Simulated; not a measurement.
The cell is an ordered 4-atom cell of InGaN₂ on the wurtzite lattice (P3m1); cell and atoms were relaxed with r2SCAN. Ga is surrounded by 4 N at 1.92–2.03 Å; In is surrounded by 4 N at 2.10–2.18 Å; N is surrounded by 1 Ga at 1.92 Å and 3 In at 2.10 Å; N is surrounded by 3 Ga at 2.03 Å and 1 In at 2.18 Å.

Space group P3m1 (No. 156). a = 3.359 Å, b = 3.359 Å, c = 5.505 Å, α = 90.00°, β = 90.00°, γ = 120.00°

| atom | site | symmetry | x | y | z |
| --- | --- | --- | --- | --- | --- |
| Ga | 1b | 3m. | 0.3333 | 0.6667 | 0.0024 |
| In | 1c | 3m. | 0.6667 | 0.3333 | 0.5003 |
| N | 1b | 3m. | 0.3333 | 0.6667 | 0.3517 |
| N | 1c | 3m. | 0.6667 | 0.3333 | 0.8956 |

The questions ask for values computed with an electronic-structure code on this geometry. The calculation is non-magnetic, and the structure need not be a phase that has been made.

Given (12×12×6 mesh): The PBE gap is direct at Γ: 0.35 eV.

Problem. How does the gap change from PBE to r2SCAN (12×12×6)?

Solution. r2SCAN gives a direct gap of 0.67 eV at Γ. The gap differs by +0.32 eV from PBE's.

Problem. Estimate the gap with HSE06 on 6×6×4.

Solution. With HSE06 the gap is 1.41 eV and direct, at Γ. The gap differs by +1.06 eV from PBE's.

Problem. What does PBE0 give for the gap (6×6×4 mesh)?

Solution. The PBE0 gap is direct at Γ: 2.06 eV. The gap differs by +1.71 eV from PBE's.

Problem. Roughly how does the cost of the HSE06 run (6×6×4) compare with r2SCAN's (12×12×6)?

Solution. About 8 times as much (5 core-minutes against 40 core-seconds, on 2 threads of Intel(R) Xeon(R) Platinum 8375C CPU @ 2.90GHz (Ice Lake) (shared host)).

Problem. Going by these computed values, what does each step up buy?

Solution. r2SCAN covers 30 % of the step from PBE to HSE06, while HSE06 needs about 8 times r2SCAN's cost (on a coarser mesh). All these functionals give a gap of the same kind, direct.

The meshes of the hybrids are coarse, so their gaps aren't converged to the digits shown.
